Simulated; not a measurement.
All numbers below come from DFT PBE, scalar-relativistic, plane waves, PAW. All cells share a 420 eV cutoff and Γ-centred k meshes spaced at most about 0.3 Å⁻¹ (about 0.25 or finer for metals, 2π included). No spin polarisation.

Each guess is relaxed in cell and atoms at zero pressure, on a coarse mesh first where it starts far from rest and then on a converged one. The steps can't lower the symmetry of the start, but it can rise. Energies are static (0 K, no zero-point motion).

Two unrelaxed guesses for Zr3AlN4:

A.

```
CELL_PARAMETERS angstrom
4.75482 0.00000 0.00000
0.00000 4.75482 0.00000
0.00000 0.00000 4.75482
ATOMIC_POSITIONS crystal
Zr 0.50000 0.00000 0.50000
Zr 0.00000 0.50000 0.50000
Zr 0.50000 0.50000 0.00000
Al 0.00000 0.00000 0.00000
N 0.50000 0.50000 0.50000
N 0.00000 0.50000 0.00000
N 0.50000 0.00000 0.00000
N 0.00000 0.00000 0.50000
```

B.

```
CELL_PARAMETERS angstrom
4.75482 0.00000 0.00000
0.00000 4.75482 0.00000
0.00000 0.00000 4.75482
ATOMIC_POSITIONS crystal
Zr 0.00000 0.50000 0.50000
Zr 0.50000 0.00000 0.50000
Zr 0.50000 0.50000 0.00000
Al 0.00000 0.00000 0.00000
N 0.25000 0.25000 0.75000
N 0.25000 0.75000 0.25000
N 0.75000 0.25000 0.25000
N 0.75000 0.75000 0.75000
```

Task: Which guess leads to the lower structure, and by how much?

Result: A ends lower, by 180 meV/atom. A: Pm-3m at 13.4 Å³/atom → Pm-3m at 11.7 Å³/atom; B: P-43m at 13.4 Å³/atom → P-43m at 14.2 Å³/atom. Counting N atoms around Al and Zr (those within 1.25 times the shortest such distance or 1.15 times the sum of covalent radii; the shortest distance is added where it is long for a bond), the end of A has Zr 6, Al 6 from 2.3 Å and the end of B has Zr 4, Al 4. End of A. Conventional cell: a = 4.535 Å. Zr has 6 N at 2.27 Å, 4 Al at 3.21 Å and 8 Zr at 3.21 Å; around Al lie 6 N at 2.27 Å and 12 Zr at 3.21 Å; N on a site of symmetry m-3m is surrounded by 6 Zr at 2.27 Å; 1 more site not described. End of B. Conventional cell: a = 4.847 Å. Around Zr lie 4 N at 2.15 Å; Al is surrounded by 4 N at 1.95 Å; around N lie 1 Al at 1.95 Å and 3 Zr at 2.15 Å.

Ends held by symmetry can be saddle points. Neither end is the lowest form computed: that has Zr and Al ordered on rock salt sites, space group I4/mmm (No. 139) and lies 71 meV/atom below the better end. A magnetic state wasn't ruled out in cells without spin, among them Pm-3m, P-43m. Some structure types and database cells were kept out of the candidates from the start, so a known form may be missing.
